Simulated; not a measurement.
Method: DFT PBE, scalar-relativistic, plane waves, PAW. All cells share a 420 eV cutoff and Γ-centred k meshes spaced at most about 0.3 Å⁻¹ (about 0.25 or finer for metals, 2π included). No spin polarisation.

Temperature and zero-point effects are left out.

Two forms of Be₃F₂ were relaxed alike.

1.

```yaml
crystal:
  lattice:
    - [1.23962, 0.71570, 12.25386]
    - [-1.23962, 0.71570, 12.25386]
    - [0.00000, -1.43139, 12.25386]
  atoms:
    - { symbol: Be, position: [0.80749, 0.80749, 0.80749] }
    - { symbol: Be, position: [0.19251, 0.19251, 0.19251] }
    - { symbol: Be, position: [0.00000, 0.00000, 0.00000] }
    - { symbol: F, position: [0.55028, 0.55028, 0.55028] }
    - { symbol: F, position: [0.44972, 0.44972, 0.44972] }
```

2.

```yaml
crystal:
  lattice:
    - [2.51255, 0.00000, 0.00000]
    - [-1.25627, 2.17593, 0.00000]
    - [0.00000, 0.00000, 9.06922]
  atoms:
    - { symbol: Be, position: [0.66667, 0.33333, 0.29401] }
    - { symbol: Be, position: [0.33333, 0.66667, 0.70599] }
    - { symbol: Be, position: [0.00000, 0.00000, 0.50000] }
    - { symbol: F, position: [0.33333, 0.66667, 0.19354] }
    - { symbol: F, position: [0.66667, 0.33333, 0.80646] }
```

Question: Which is lower in energy, and by how much?

Answer: Cell 2 is lower, by 160 meV/atom. Cell 1 has space group R-3m (No. 166), 13.0 Å³/atom and no gap on its mesh; cell 2 has space group P-3m1 (No. 164), 9.9 Å³/atom and no gap. Counting F atoms around Be (those within 1.25 times the shortest such distance or 1.15 times the sum of covalent radii; a plus sign parts nearer from farther groups; the shortest distance is added where it is long for a bond; a slash parts the counts of unlike sites), cell 1 has Be 3/6+6 from 4.5 Å and cell 2 has Be 3/6 from 3.1 Å. Both come from invented guesses.

Weakly bound directions are ill-defined at this level, which has no dispersion term (R-3m, P-3m1), and this can change margins and order among such cells. Cells relaxed within their symmetry can be saddle points.
